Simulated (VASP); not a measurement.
WC: single point with PBE

Crystal: WC.

```xyz
4
Lattice="0.0000 3.1759 3.1759 3.1759 0.0000 3.1759 3.1759 3.1759 0.0000" Properties=species:S:1:pos:R:3 pbc="T T T"
W     3.1759    3.1759    3.1759
W     4.7639    4.7639    4.7639
C     0.0000    0.0000    0.0000
C     1.5880    1.5880    1.5880
```

The cell was built by a generator and needn't be a form met in nature.

The cell isn't the ideal one: species swapped into the LiIn type (Fd-3m, No. 227).

```json
{"Program": "VASP 6.6.1", "Task": "single point", "Functional": "PBE", "Potentials or basis": "VASP PAW PBE potentials, release 64 (W_sv, C)", "Cutoff": "520 eV", "k mesh": "6 × 6 × 6", "Occupations": "gaussian, width 0.1 eV", "Spin": "no spin polarisation"}
```

```yaml
Pressure: -37.1 GPa
Band_gap_on_the_k_mesh: none (metal or under the smearing width)
```

Levels at points of the mesh, in eV from the Fermi level:
| k point | band 14 | band 15 | band 16 | band 17 | band 18 | band 19 | band 20 | band 21 | band 22 | band 23 |
| --- | --- | --- | --- | --- | --- | --- | --- | --- | --- | --- |
| (0.00, 0.00, 0.00) | -2.04 | -2.04 | -1.98 | -1.98 | -1.98 | -0.82 | 0.99 | 0.99 | 0.99 | 3.13 |
| (0.50, 0.00, 0.00) | -2.15 | -2.15 | -1.83 | 0.26 | 0.26 | 1.22 | 1.27 | 1.27 | 1.57 | 2.65 |
| (0.50, 0.50, 0.00) | -3.25 | -1.29 | -1.29 | -0.58 | -0.58 | 0.21 | 0.21 | 0.52 | 0.52 | 2.45 |

It took 46 s on 1 thread of Intel(R) Xeon(R) Platinum 8375C CPU @ 2.90GHz (Ice Lake) (shared host), peak memory 0.21 GiB.

Caveat: the pressure on the cell as given is tens of GPa. The run has no spin-orbit coupling, so splittings on W are missing.
